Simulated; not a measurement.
The elements of this relaxed trial crystal are hidden behind letters.

```
lattice vectors (Å)
   5.3081    0.0000    0.0000
   0.0000    5.3081    0.0000
   0.0000    0.0000    4.5977
fractional positions
X 0.5000 0.0000 0.5000
X 0.0000 0.5000 0.5000
X 0.2431 0.2431 0.0000
X 0.7569 0.7569 0.0000
X 0.7569 0.2431 0.0000
X 0.2431 0.7569 0.0000
Z 0.0000 0.0000 0.5000
```

Method: DFT PBE, scalar-relativistic, plane waves, PAW. The final run on the 7-atom cell used 420 eV, a Γ-centred 6×6×8 mesh, 0.10 eV smearing and no spin polarisation.

```
Space group                              : P4/mmm (No. 123)
Conventional cell                        : a = 5.308 Å, c = 4.598 Å
Volume per atom                          : 18.51 Å³
Density                                  : 4.91 g/cm³
Energy over the elements                 : +0.36 eV/atom
Gap on the 6×6×8 mesh of the 7-atom cell : 0 eV (a metal)
```

Energies are uncorrected and count from the elements' standard states at the same level.

Q: X is a d-block element of period 4 and Z is a d-block element of period 5. Which elements are they?

A: X = Ti, Z = Mo, so the formula is Ti6Mo. Density times volume gives a mean mass of 4.91 × 18.51/1.6605 = 54.7 u per atom, and this set has 54.7 u. Ti on a site of symmetry mmm has 2 Mo at 2.65 Å and 8 Ti at 2.97 Å; Ti on a site of symmetry m2m is surrounded by 4 Ti at 2.58–2.73 Å, 2 Mo at 2.94 Å and 4 Ti at 2.97 Å; Mo is surrounded by 4 Ti at 2.65 Å and 8 Ti at 2.94 Å. Other sets within the hints have nearly the same mass, so mass alone doesn't settle it; this one was computed.

The cell is a metal run without spin; a magnetic state may lie lower. A later test with randomly moved atoms led to a structure 122 meV/atom lower, so this end is a saddle point or a shallow minimum. Another cell of the same search, in Cmcm, lies 250 meV/atom lower, so this cell isn't the stable form at this level.

Wall-clock times, where recorded: PBE single point (7 atoms), 19 s on one thread; PBE cell relaxation (3 runs, 7 to 14 atoms), 46 to 82 s each on 1 to 4 threads. They ran on Intel Xeon 6975P-C (Granite Rapids). Launch command of the longest: `dft run input.yaml --threads 4 --pin off --max-ram 10240MiB --backend cpu --events-out ev --progress --plain --runs-dir out`. Each time covers all that its run computed. The hosts were shared, and the program was a development build.
